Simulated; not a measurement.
Theory: DFT PBE, scalar-relativistic, plane waves, PAW. Cutoff 420 eV, Γ-centred meshes of about 0.25 Å⁻¹ or finer for metals and 0.3 Å⁻¹ for insulators (2π included), Gaussian smearing. No spin polarisation.

Relaxed structures of Cu₃C, with energies over the first row. Coordination counts Cu atoms around C (those within 1.25 times the shortest such distance or 1.15 times the sum of covalent radii).

```json
{"#": "1", "form": "anti-ReO3 type, Pm-3m", "sites": "Cu 3d; C 1a", "V (Å³/atom)": "14.1", "coordination": "C 6", "ΔE (meV/atom)": "0"}
{"#": "2", "form": "Cmcm", "sites": "Cu 8g, 4a; C 4c", "V (Å³/atom)": "11.0", "coordination": "C 6", "ΔE (meV/atom)": "68"}
```

A further structure, relaxed alike:

Space group R32:H (No. 155). a = 4.545 Å, b = 4.545 Å, c = 7.966 Å, α = 90.00°, β = 90.00°, γ = 120.00°
```tsv
atom	site	symmetry	x	y	z
Cu	9e	.2	0.3333	0.3143	0.1667
C	3a	32	0.0000	0.0000	0.0000
```

Problem. Where does it fall in the ranking, and at what energy?

Solution. It is the highest, 141 meV/atom above row 1, with space group R32 (No. 155) and 11.9 Å³/atom. Counting Cu atoms around C, this cell and row 1 both have C 6. Cu has 2 C at 1.98 Å and 8 Cu at 2.55–2.77 Å; C has 6 Cu at 1.98 Å.

Even the lowest cell shown lies +0.56 eV/atom against the elements' standard structures at this level. Row 1 has imaginary phonons (to 109i cm⁻¹), so it is a saddle point at this level. A kick in its own cell came back all the same. Other cells relaxed within their symmetry can be saddle points. Some types were kept out of the candidates beforehand, so the set may lack a known form.

Wall time of the runs, where recorded: PBE cell relaxation (3 runs, 4 to 8 atoms), 14 s to 5.2 min each on one thread; PBE phonon run, 5.4 min on 3 threads. They ran on Arm Neoverse V1. Launch command of the longest: `dft run input.yaml --threads 3 --pin off --max-ram 7680MiB --backend cpu --events-out ev --progress --plain --runs-dir out`. Each time covers all that its run computed. The hosts were shared, and the program was a development build.
